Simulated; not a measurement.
All numbers below come from DFT PBE, scalar-relativistic, plane waves, PAW, and for the lanthanide a 4f-in-core norm-conserving potential. Settings: cutoff 690 eV, Γ-centred meshes spaced at most about 0.3 Å⁻¹, and about 0.25 Å⁻¹ or finer for metals (2π included), Gaussian smearing. Collinear spin in cells that started with moments and kept them past the coarse steps, no spin elsewhere.

Temperature and zero-point effects are left out.

Two forms of SmIrF were relaxed alike.

1. (site moments under 0.1 μB)

```
Sm Ir F
1.0
     3.35130    0.00000    0.00000
     0.00000    3.35130    0.00000
     0.00000    0.00000    4.65922
Sm Ir F
1 1 1
Direct
  0.00000 0.00000 0.00000
  0.50000 0.50000 0.50000
  0.50000 0.50000 0.00000
```

2. (no spin)

```
Sm Ir F
1.0
     4.40317    0.00000    0.00000
    -2.20159    3.81326    0.00000
     0.00000    0.00000    3.14680
Sm Ir F
1 1 1
Cartesian
  0.0000 2.5422 0.0000
  0.0000 0.0000 1.5734
  2.2016 1.2711 1.5734
```

Question: Which would you expect to be lower, and how large is the difference?

Answer: Cell 2 is lower, by 76 meV/atom. Cell 1 has space group P4/mmm (No. 123), 17.4 Å³/atom and no gap on its mesh; cell 2 has space group P-6m2 (No. 187), 17.6 Å³/atom and no gap. Counting F atoms around Ir and Sm (those within 1.25 times the shortest such distance or 1.15 times the sum of covalent radii, 1.27 where that leaves under three; the shortest distance is added where it exceeds 1.18 times the sum of covalent radii), cell 1 has Sm 4, Ir 2 and cell 2 has Sm 6, Ir 3 from 2.5 Å. In cell 1, Sm is surrounded by 4 F at 2.37 Å, 8 Ir at 3.32 Å and 4 Sm at 3.35 Å; around Ir lie 2 F at 2.33 Å, 8 Sm at 3.32 Å and 4 Ir at 3.35 Å; F has 2 Ir at 2.33 Å and 4 Sm at 2.37 Å. In cell 2, around Sm lie 6 F at 2.99 Å, 6 Ir at 2.99 Å and 2 Sm at 3.15 Å; Ir has 3 F at 2.54 Å, 6 Sm at 2.99 Å and 2 Ir at 3.15 Å; around F lie 3 Ir at 2.54 Å, 6 Sm at 2.99 Å and 2 F at 3.15 Å. Both come from invented guesses.

Spin–orbit coupling, which can matter for Ir, is left out. In P-6m2 an odd number of valence electrons (the lanthanide is held trivalent, its 4f shell in the core) allows no gap without spin; another valence of the lanthanide, a larger cell or a magnetic state could open one. Cells relaxed within their symmetry can be saddle points.

The lanthanide is trivalent by construction, without f bands, f moments or other valences.

Cost: of two of the runs behind this (PBE cell relaxation; inputs of 3 atoms), the shorter needed 6.7 min of wall time and the longer 18 min, on one thread of AMD EPYC (Zen 3). Launch command: `dft run input.yaml --threads 1 --pin off --max-ram 2560MiB --backend cpu --events-out ev --progress --plain --runs-dir out`. The hosts were shared with other jobs. The program was a development build.
